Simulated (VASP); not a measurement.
# NiO: energy and pressure at two fixed cells

NiO, R3m (no. 160), 2 atoms in the cell. Slater exchange only; PAW potentials Ni, O (PBE set).

Second cell: the original cell, with no atom moved and no strain, at 1.03 times its volume.

## Input

INCAR:
```
SYSTEM = NiO
PREC = Accurate
ENCUT = 800
EDIFF = 1E-7
ISMEAR = 0
SIGMA = 0.02
LREAL = .FALSE.
LASPH = .TRUE.
GGA_COMPAT = .FALSE.
ALGO = Normal
NELM = 150
ISIF = 2
LWAVE = .FALSE.
LCHARG = .FALSE.
ISPIN = 2
MAGMOM = 1 0
LORBIT = 11
LMAXMIX = 4
GGA = SL
NBANDS = 19
KPAR = 4
```

KPOINTS:
```
Automatic mesh
0
Gamma
  12 12 12
  0 0 0
```

POSCAR.step1:
```
NiO
1.0
    0.0000000000      2.1065554761      2.1065554761
    2.1065554761      0.0000000000      2.1065554761
    2.1065554761      2.1065554761      0.0000000000
Ni O
1 1
Direct
    0.0000000000      0.0000000000      0.0000000000
    0.5000000000      0.5000000000      0.5000000000
```

POSCAR.step2:
```
NiO
1.0
    0.0000000000      2.0859016414      2.0859016414
    2.0859016414      0.0000000000      2.0859016414
    2.0859016414      2.0859016414      0.0000000000
Ni O
1 1
Direct
    0.0000000000      0.0000000000      0.0000000000
    0.5069196700      0.5069196700      0.5069196700
```

Commands (each step's output is kept before the next begins):
```
cat potpaw_PBE.64/Ni/POTCAR potpaw_PBE.64/O/POTCAR > POTCAR
cp POSCAR.step1 POSCAR
mpirun -np 4 vasp_std > vasp.out
rm WAVECAR CHG
cp POSCAR.step2 POSCAR
mpirun -np 4 vasp_std > vasp.out
```

## Result

- Energy of the cell in POSCAR.step1 less that of the cell in POSCAR.step2 (eV/atom): 0.0102
- Pressure on the cell in POSCAR.step2 (GPa): -4.3
- Gap of the cell in POSCAR.step2 on the mesh (eV): 0.00
- Moment (μB/cell): 1.39

POSCAR.step1 is the original cell, with no atom moved and no strain, at 1.03 times its volume, so the energy difference holds the displacement or strain as well as the volume; POSCAR.step2 is the given cell with its last atom moved by 0.05 A along a1+a2+a3, and the other values belong to it.

Limits: Only one ferromagnetic start was run, so another order may lie lower, and runs that end with different moments don't compare functionals or settings alone; semilocal functionals, and a ferromagnetic order set by the start, often leave transition-metal compounds without the gap that they have; one atom is displaced by 0.05 Å on purpose; pressure, forces and gap belong to that cell (POSCAR.step2), and the energy difference is that of POSCAR.step1 less this one, displacement or strain included.

VASP 6.6.1 took 212 s on 4 cores (Intel Xeon Platinum 8124M @ 3.00GHz (Skylake/Cascade Lake)), a shared host.
